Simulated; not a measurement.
The guess for AlRu5 was proposed by analogy with related compounds (P4/mmm, No. 123). Its size is a guess.

```cif
data_structure
_symmetry_space_group_name_H-M 'P 1'
_symmetry_Int_Tables_number 1
_cell_length_a 2.7000
_cell_length_b 2.7000
_cell_length_c 10.7800
_cell_angle_alpha 90.000
_cell_angle_beta 90.000
_cell_angle_gamma 90.000
_cell_volume 78.59
loop_
_atom_site_label
_atom_site_type_symbol
_atom_site_fract_x
_atom_site_fract_y
_atom_site_fract_z
_atom_site_occupancy
Al1 Al 0.00000 0.00000 0.00000 1
Ru1 Ru 0.50000 0.50000 0.16667 1
Ru2 Ru 0.00000 0.00000 0.33333 1
Ru3 Ru 0.50000 0.50000 0.83333 1
Ru4 Ru 0.00000 0.00000 0.66667 1
Ru5 Ru 0.50000 0.50000 0.50000 1
```

Theory: DFT PBE, scalar-relativistic, plane waves, PAW. Cutoff 420 eV, Gaussian smearing, Γ-centred meshes. Cell and atoms relax first on a coarse mesh, the cell is then made exact in the group found at 0.06 to 0.08 Å, and last on a converged mesh; the steps can't lower the symmetry of their start. No spin polarisation.

A guess keeps its type if space group and coordination stay and the shape of the cell changes little (axis ratios within about 15 %, angles within 6°); the volume may change.

Q: Does this structure survive the relaxation?

A: It keeps its type. The symmetry stays P4/mmm (No. 123). The volume per atom grows by 5.5 %, from 13.1 to 13.8 Å³. The shortest distance goes from 2.62 Å (Al–Ru and Ru–Ru) to 2.64 Å (Al–Ru). The ratio c/a of the conventional cell changes by a factor of 1.00. Counting neighbours within 15 % of an atom's shortest distance, the start has Al 12, Ru 12 and the end Al 12, Ru 12.

The last run used a 12×12×4 mesh (in the run's order of axes) for its 6-atom cell and Gaussian smearing of 0.10 eV. A later test with randomly moved atoms came back to the same energy, though modes that don't fit the test's cell weren't probed. Another cell of the same search, in P-6m2, lies 39 meV/atom lower, so this cell isn't the stable form at this level.

Wall-clock times with 6 atoms in the input, where recorded: PBE single point, 9.2 s; PBE cell relaxation (3 runs), 13 to 53 s each. They ran on one thread of Intel Xeon 6975P-C (Granite Rapids). Launch command: `dft run input.yaml --threads 1 --pin off --max-ram 2560MiB --backend cpu --events-out ev --progress --plain --runs-dir out`. The times give a sense of scale, and aren't a controlled comparison. The hosts were shared with other jobs. The program was a development build.
